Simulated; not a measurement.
## SiO2 — ¹⁷O NMR of the central transition

Cell: a computed structure from the Materials Project (it need not be an observed phase), its atoms then relaxed with PBE in this cell.

```cif
data_SiO2
_symmetry_space_group_name_H-M 'P3_121'
_symmetry_Int_Tables_number 152
_cell_length_a 4.9150
_cell_length_b 4.9150
_cell_length_c 5.4313
_cell_angle_alpha 90.000
_cell_angle_beta 90.000
_cell_angle_gamma 120.000
loop_
_atom_site_label
_atom_site_type_symbol
_atom_site_symmetry_multiplicity
_atom_site_Wyckoff_symbol
_atom_site_fract_x
_atom_site_fract_y
_atom_site_fract_z
Si Si 3 a 0.5334 0.5334 0.0000
O O 6 c 0.2733 0.4103 0.7804
```

One atom of each set is listed.

All values are calculated (DFT, r2SCAN, plane waves and PAW, scalar-relativistic, 500 eV cutoff, Γ-centred 6×6×5 k-points, Fermi–Dirac smearing 0.01 eV), not measured.

¹⁷O has I = 5/2 and Q = -25.58 mb (Pyykkö 2018); at 16.4 T its Larmor frequency is ν₀ = 94.7 MHz. Only the quadrupole interaction is simulated: positions count from each site's isotropic chemical shift, and J coupling is left out, as are shift anisotropy and dipolar coupling, which fast spinning averages.

Simulated pattern of one O site (fast magic-angle spinning, Gaussian broadening 0.2 kHz):

offset (kHz), height and a bar:
```
   -5.492          0 
   -5.354          1 
   -5.216          5 #
   -5.078          7 ##
   -4.940          8 ##
   -4.802          8 ##
   -4.664          8 ##
   -4.527          8 ###
   -4.389          9 ###
   -4.251          9 ###
   -4.113          9 ###
   -3.975          9 ###
   -3.837         10 ###
   -3.699         19 ######
   -3.561         38 ###########
   -3.423         48 ##############
   -3.285         56 #################
   -3.147         75 ######################
   -3.009         94 ############################
   -2.871         82 #########################
   -2.733         69 #####################
   -2.595         63 ###################
   -2.457         60 ##################
   -2.319         58 #################
   -2.181         58 #################
   -2.043         58 #################
   -1.905         59 ##################
   -1.767         61 ##################
   -1.629         65 ###################
   -1.491         70 #####################
   -1.353         81 ########################
   -1.215        100 ##############################
   -1.077        100 ##############################
   -0.939         81 ########################
   -0.801         69 #####################
   -0.663         62 ###################
   -0.526         50 ###############
   -0.388         20 ######
   -0.250          2 #
   -0.112          0
```

Problem. Which |C_Q| and η does the pattern imply?

Solution. The pattern spans 4.81 kHz before broadening and its centre of gravity is at -2.12 kHz, which fixes P_Q; the places of the horns and steps fix η. That gives P_Q = 5.78 MHz, |C_Q| = 5.72 MHz and η = 0.24. The sign of C_Q can't be read from the pattern.

At O V_zz runs parallel to the line that joins its two neighbours (within 1°).

The largest force is 0.3 eV/Å, so the atoms aren't at the calculated equilibrium and relaxing them would move these values.

Run time: the run behind this (9 atoms in its input) took 39 s on one thread of Arm Neoverse V1, with a peak memory of 0.54 GiB. Launch command: `dft run input.yaml --threads 1 --pin off --max-ram 3072MiB --backend cpu --events-out ev --progress --plain --runs-dir out`. The host was shared, and the program was a development build.
